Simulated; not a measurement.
# What a trial cell of P relaxes into

Theory: DFT PBE, scalar-relativistic, plane waves, PAW. Cutoff 420 eV, Gaussian smearing, Γ-centred meshes. Cell and atoms relax first on a coarse mesh and then on a finer one. In between, the cell is made exact in the group found at 0.06 Å. In metals the finer mesh still leaves noise of several meV/atom or more. The steps can't lower the symmetry of their start. No spin polarisation.

The guess for P was made by a generator: 5-, 6-connected net of one element (Pnnm, No. 58). Its size is a rough estimate.

```
CELL_PARAMETERS angstrom
3.14767 0.00000 0.00000
0.00000 6.26671 0.00000
0.00000 0.00000 4.42319
ATOMIC_POSITIONS crystal
P 0.25246 0.62203 0.00000
P 0.23023 0.63347 0.50000
P 0.74754 0.37797 0.00000
P 0.76977 0.36653 0.50000
P 0.24754 0.12203 0.50000
P 0.26977 0.13347 0.00000
P 0.73023 0.86653 0.00000
P 0.75246 0.87797 0.50000
```

Energies count from the standard state of P at the same level. The references include black phosphorus.

Q: Where does the relaxation end?

A: The symmetry goes from Pnnm (No. 58) to Imma (No. 74), and the primitive cell from 8 to 2 atoms. The volume per atom grows by 47.0 %, from 10.9 to 16.0 Å³. The shortest distance goes from 2.15 Å (P–P) to 2.27 Å (P–P). The energy falls by about 0.64 eV/atom (the start's value is from the coarse mesh). The end is written in a standard setting, so origin, axes and order of atoms can differ from the start's. Conventional cell: a = 3.423 Å, b = 5.046 Å, c = 3.713 Å. Around P lie 2 P at 2.27 Å, 2 P at 2.55 Å and 2 P at 2.80 Å.

```
CELL_PARAMETERS angstrom
-1.71126 2.52293 1.85664
1.71126 -2.52293 1.85664
1.71126 2.52293 -1.85664
ATOMIC_POSITIONS crystal
P 0.29891 0.54891 0.75000
P 0.70109 0.45109 0.25000
```

Q: Give its energy and gap.

A:

| Property | Result |
| --- | --- |
| Energy over the standard state | +0.05 eV/atom |
| Gap on the 22×22×22 mesh of the 2-atom cell | 0 eV (a metal) |

So it is a metastable form at best.

The last run used Gaussian smearing of 0.10 eV. The reference form of P is held partly by dispersion forces, which this level lacks. A later test with randomly moved atoms led to a structure 8 meV/atom lower, so this end is a saddle point or a shallow minimum. In all, the 3 runs took 3.7 min on 1 thread of Arm Neoverse V1, with other jobs on the host.
